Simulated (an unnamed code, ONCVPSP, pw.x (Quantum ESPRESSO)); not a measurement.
**tungsten (W): does the ONCV potential hold in the solid?**

| Property | Result |
| --- | --- |
| Element | tungsten |
| Generator | ONCVPSP 4.0.1.1 (patched build) |
| Type | optimised norm-conserving Vanderbilt (ONCV) |
| Functional | PBEsol |
| Relativity | scalar-relativistic |
| Frozen core | [Kr] 4d10 4f14 5s2 |
| Valence charge | 12 |
| Reference configuration | 5p6 5d4 6s2 |
| Partial waves | 6s: rc 2.55 bohr, ncon 4, nbas 8, qcut 2.6 1/bohr, 2 projectors, debl 2.7 Ha; 5p: rc 1.85 bohr, ncon 5, nbas 9, qcut 9 1/bohr, 1 projector; 5d: rc 2.75 bohr, ncon 3, nbas 8, qcut 6.6 1/bohr, 2 projectors, debl 3.8 Ha |
| Local potential | polynomial inside 1.85 bohr (lpopt 3, dvloc0 0 Ha) |
| Core correction | Teter function, fcfact 1.5, rcfact 1.2 |

Atomic tests: cutoffs needed: 26 Ha and 31 Ha (the cutoffs (Ha) at which the residual kinetic energy of the hardest occupied pseudo-wave falls to 1 and 0.1 mHa per electron); ghost test: no bound ghost flagged; GHOST(+) flagged for s at 35.2 eV; configuration tests: 1 of 4 tests not solved or not reliable.

Crystal test: bcc W in pw.x 7.5, no spin, 15³ k-points, Fermi–Dirac smearing 0.01 Ry, cutoffs 75/300 Ry. The reference is all-electron LAPW (unnamed code) with the same functional, mesh and smearing; V0 and B0 come from Birch–Murnaghan fits to the pressures at five volumes. Errors are pseudo minus all-electron; Δ is the rms difference of the E(V) curves that follow from these fits, minima aligned, over ±6 % about the mean V0. Mesh and smearing are coarse, so the numbers serve the comparison and aren't converged zero-temperature values; the lattice is a test structure that the element need not adopt.

```tsv
V (Å³/atom)	P all-electron (GPa)	P pseudo (GPa)
14.903	18.56	15.71
15.295	8.81	6.24
15.687	0.22	-2.11
16.079	-7.35	-9.47
16.471	-14.00	-15.94
```

All-electron: a0 = 3.155 Å (V0 = 15.70 Å³/atom), B0 = 321.1 GPa.

Pseudopotential: mean pressure error (GPa): -2.36; a0 (Å): 3.147; a0 error (%): -0.24; B0 error (%): +0.1; Δ (meV/atom): 8.1. The largest radius (2.75 bohr) exceeds half the bond length (2.58 bohr), so the spheres overlap, which is one possible source of error among others. The generator flags a localised state at positive energy (s at 35 eV). Atomic configuration tests: 1 of 4 tests not solved or not reliable.

Problem. At the middle volume, how do free energy and pressure move when the wave cutoff is lowered (ecutrho kept at four times it)?

Solution.

| cutoff (Ry) | shift of F (meV/atom) | shift of P (GPa) |
| --- | --- | --- |
| 34 | +2045.2 | -45.17 |
| 45 | +508.0 | -24.05 |
| 60 | +28.4 | -2.69 |

The run at the middle volume (120 k-points, 8 iterations) took about 22 s on one core of a shared host (AMD EPYC 7R43 64-Core Processor, 256 threads, 1004 GiB, load 104).
